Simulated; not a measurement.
How an unstable Al2Ru structure lowers its energy

The calculation used DFT r2SCAN, scalar-relativistic, plane waves, PAW. Settings: cutoff 500 eV, Γ-centred meshes no coarser than 0.19 Å⁻¹ for metals and 0.3 Å⁻¹ for insulators (2π included), Gaussian smearing.

The start was the cuprite type (Pn-3m, No. 224), relaxed within its symmetry. A cell of 6 atoms (1 times the primitive one) was then disturbed at random, relaxed without symmetry and relaxed once more on a fine mesh. The k mesh leaves about 4 meV/atom of noise in metals.

Before:

```cif
data_structure
_symmetry_space_group_name_H-M 'Pn-3m:1'
_symmetry_Int_Tables_number 224
_cell_length_a 5.3256
_cell_length_b 5.3256
_cell_length_c 5.3256
_cell_angle_alpha 90.000
_cell_angle_beta 90.000
_cell_angle_gamma 90.000
_cell_volume 151.04
loop_
_atom_site_label
_atom_site_type_symbol
_atom_site_symmetry_multiplicity
_atom_site_Wyckoff_symbol
_atom_site_fract_x
_atom_site_fract_y
_atom_site_fract_z
_atom_site_occupancy
Al1 Al 4 b 0.25000 0.25000 0.25000 1
Ru1 Ru 2 a 0.00000 0.00000 0.00000 1
```

After:

```
Al Ru
1.0
     4.19379    0.00000    0.00000
     0.00000    4.19379    0.00000
     0.00000    0.00000    2.84176
Al Ru
2 1
Direct
  0.50000 0.00000 0.50000
  0.00000 0.50000 0.50000
  0.00000 0.00000 0.00000
```

Problem. Is this a distortion of the same structure or a reconstruction, and what lowers the energy?

Solution. A reconstruction, from Pn-3m (No. 224) to P4/mmm (No. 123). Each Al has on average 4 Ru contacts in place of 2, longer on average (2.31 → 2.53 Å); Ru–Ru bonds form, at 2.84 Å.

Problem. What does it gain?

Solution. 1361 meV/atom, with the volume going from 25.17 to 16.66 Å³/atom. Against the elements the energy goes from 0.81 to -0.55 eV/atom.

Cost: 4 runs of about 15 core-minutes in all, on Arm Neoverse V1 (shared hosts).